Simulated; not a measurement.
## What a change of settings does to a run on RuN

The structure comes from a relaxation in the same program, started in the zincblende type, and has space group F-43m. Whether it is a known phase or the ground state wasn't checked.

First run: DFT, PBE, all-electron LAPW, scalar-relativistic.

Command: `dft run input.yaml --threads 1 --pin off --max-ram 2048MiB --backend cpu --events-out ev --progress --plain --runs-dir out` The run took 50 s on 1 thread of Arm Neoverse V1 (shared host), peak memory 0.41 GiB.

```yaml
crystal:
  lattice:
    - [0.0, 2.2735769702, 2.2735769702]
    - [2.2735769702, 0.0, 2.2735769702]
    - [2.2735769702, 2.2735769702, 0.0]
  atoms:
    - { symbol: Ru, position: [0.0, 0.0, 0.0] }
    - { symbol: "N", position: [0.25, 0.25, 0.25] }
kpoints:
  mp_grid: { grid: [14, 14, 14] }
  band_path:
    path:
      - [0.0, 0.0, 0.0]
      - [-0.5, -0.5, 0.0]
      - [-0.375, -0.375, 0.25]
      - [-0.375, 0.0, 0.375]
      - [0.0, 0.0, 0.0]
      - [0.0, 0.0, 0.5]
      - [-0.5, -0.25, 0.25]
      - [-0.5, -0.5, 0.0]
    npoints: 14
scf:
  occupations: { method: fermi_dirac, width: 0.08 }
hamiltonian:
  xc: pbe
  pseudopotentials: { kind: all_electron, lapw: { basis_error: 0.001 } }
output:
  forces: true
  stress: true
  eigenvalues: true
  populations: true
  dos: { projected: true, de: 0.2, e_range: [-14, 8] }
```

Result: converged; pressure -0.01 GPa; 7 SCF iterations.

Spin polarisation is left out, and whether a magnetic state lies lower isn't shown here.

The input is then changed:

```diff
@@ -8,5 +8,5 @@
     - { symbol: "N", position: [0.25, 0.25, 0.25] }
 kpoints:
-  mp_grid: { grid: [14, 14, 14] }
+  mp_grid: { grid: [5, 5, 5] }
   band_path:
     path:
@@ -30,4 +30,3 @@
   eigenvalues: true
   populations: true
-  dos: { projected: true, de: 0.2, e_range: [-14, 8] }
```

**Question.** Predict the outcome of the changed run.

**Answer.** It converged; energy at zero smearing +7.0 meV/atom from the first run; pressure 0.25 GPa; 8 SCF iterations.

The results part of its log:

```
SCF 1 converged in 8 iterations: F = -124784.794904 eV  dr2 = 1.83e-10
NSCF: frozen V_eff on 99 k-points
SCF converged after 8 iterations
Free energy (F): -124784.794904 eV
Harris-Foulkes:  -124784.794904 eV  (|F-HF|=9.17e-10)
Internal energy: -124784.772492 eV  (E = F + TS)
E sigma→0 (E₀):  -124784.783698 eV
Entropy (-TS):   -0.022412 eV (-11.206 meV/atom)
Fermi energy:    17.800705 eV
--- Per-component energies (eV) ---
  E_band       = -6976.362497
  E_kinetic    = 129697.457847
  E_xc         = -3827.647501
  E_electrostatic = -250654.582839  (all electrons and nuclei)
  E_smearing   = -0.022412  (= −TS)
  E_closure    = 0.000000  (closes the sum)
  E_atoms      = -124767.686405  (free atoms, spherical and without spin; not in F)
  Σ components = -124784.794904   (vs F -124784.794904, Δ=0.00e0)
  Basis errors (estimates in eV, not in F): energy 4.5e-4 per atom: plane waves 4.1e-4 (2.5e-4 summed), levels above the bands 9.3e-68, relativity 8.0e-8, radial functions 3.4e-5, core shells 4.4e-11; eigenvalues (radial functions only) 1.5e-6; not estimated: angular momenta, meshes, grids; target (lapw.basis_error) 1.0e-3; muffin-tin radii N 0.867 Å, Ru 1.102 Å
--- Forces (eV/Å), atoms counted from 1 ---
  atom   1  Ru     0.00000000    -0.00000000     0.00000000
  atom   2  N     -0.00000000     0.00000000     0.00000000
  max |Σ_I F_I| component: 6.01e-17 eV/Å
--- Stress (GPa, compression-positive) ---
        0.249671      -0.000000       0.000000
       -0.000000       0.249671      -0.000000
        0.000000      -0.000000       0.249671
  P = ⅓ Tr σ = 0.2497 GPa (2.497 kbar)
--- Band table (eV; the first three rows and the last of 10) ---
  k-point 0: bands = ["-534.2777", "-426.0476", "-426.0476", "-426.0476", "-360.6215", "-252.1340", "-252.1340", "-252.1340", "-252.0530", "-252.0530", "-55.4158", "-25.3755", "-25.3755", "-25.3755", "0.9762", "10.7596", "10.7596", "10.7596", "16.1360", "16.1360", "19.0632", "22.1711", "22.1711", "22.1711", "32.5502"]
  k-point 1: bands = ["-534.2777", "-426.0476", "-426.0476", "-426.0476", "-360.6215", "-252.1340", "-252.1340", "-252.1340", "-252.0530", "-252.0530", "-55.4093", "-25.4518", "-25.3867", "-25.3867", "1.3317", "10.5897", "11.0380", "11.0380", "16.0152", "16.0152", "19.9878", "21.6240", "21.9184", "21.9184", "28.9561"]
  k-point 2: bands = ["-534.2777", "-426.0476", "-426.0476", "-426.0476", "-360.6215", "-252.1340", "-252.1340", "-252.1340", "-252.0530", "-252.0530", "-55.3987", "-25.5732", "-25.4047", "-25.4047", "1.8452", "11.1345", "11.3809", "11.3809", "16.4353", "16.4353", "17.6553", "20.7374", "20.7374", "23.9528", "26.6297"]
  k-point 9: bands = ["-534.2777", "-426.0476", "-426.0476", "-426.0476", "-360.6215", "-252.1340", "-252.1340", "-252.1340", "-252.0530", "-252.0530", "-55.3921", "-25.5500", "-25.4870", "-25.4422", "2.1535", "10.7861", "11.8969", "12.8221", "15.2186", "16.1988", "17.6673", "18.8939", "20.4291", "26.7997", "28.5735"]
--- Löwdin populations: 2 sites ---
  site symbol       q [e]
     0     Ru     43.3290
     1      N      7.5623
  spilling = 0.002132 (of n_electrons = 51.000000)
```
